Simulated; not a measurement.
The cell of Zn₄O is invented: species swapped into a database cell of SnI4 (P-43m, No. 215), with O on the Sn sites and Zn on the I sites. Its size is a rough estimate.

```yaml
crystal:
  lattice:
    - [4.19637, 0.00000, 0.00000]
    - [0.00000, 4.19637, 0.00000]
    - [0.00000, 0.00000, 4.19637]
  atoms:
    - { symbol: Zn, position: [0.25000, 0.25000, 0.25000] }
    - { symbol: Zn, position: [0.75000, 0.75000, 0.25000] }
    - { symbol: Zn, position: [0.25000, 0.75000, 0.75000] }
    - { symbol: Zn, position: [0.75000, 0.25000, 0.75000] }
    - { symbol: O, position: [0.00000, 0.00000, 0.00000] }
```

The calculation used an electronic-structure code, DFT PBE, scalar-relativistic, plane waves, PAW. Cutoff 420 eV, Gaussian smearing, Γ-centred meshes. Cell and atoms relax first on a coarse mesh, the cell is then made exact in the group found at 0.06 to 0.08 Å, and last on a converged mesh; the steps can't lower the symmetry of their start. No spin polarisation.

A guess keeps its type if space group and coordination stay and the shape of the cell changes little (axis ratios within about 15 %, angles within 6°); the volume may change.

Task: Does this structure survive the relaxation?

Result: It keeps its type. The symmetry stays P-43m (No. 215). The volume per atom shrinks by 2.1 %, from 14.8 to 14.5 Å³. The shortest distance goes from 1.82 Å (Zn–O) to 2.00 Å (Zn–O). Counting neighbours within 15 % of an atom's shortest distance, the start has O 4, Zn 1 and the end O 4, Zn 1.

Energies over the elements count from the elements' standard structures at the same level (O₂ as a molecule), with no fitted energy shifts.

Task: At what energy does it end?

Result: −0.35 eV/atom.

The last run used an 8×8×8 mesh for its 5-atom cell and Gaussian smearing of 0.10 eV. A structure relaxed within its symmetry needn't be a true minimum. Another cell of the same search, in P3m1, lies 81 meV/atom lower, so this cell isn't the stable form at this level.

Wall times with 5 atoms in the input, where recorded: PBE single point (2 runs), 4.2 to 4.4 s each; PBE cell relaxation (3 runs), 6.9 to 72 s each. They ran on one thread of Intel Xeon 6975P-C (Granite Rapids). Launch command: `dft run input.yaml --threads 1 --pin off --max-ram 2560MiB --backend cpu --events-out ev --progress --plain --runs-dir out`. Each time covers all that its run computed. The hosts were shared, so the times are rough. The program was a development build.
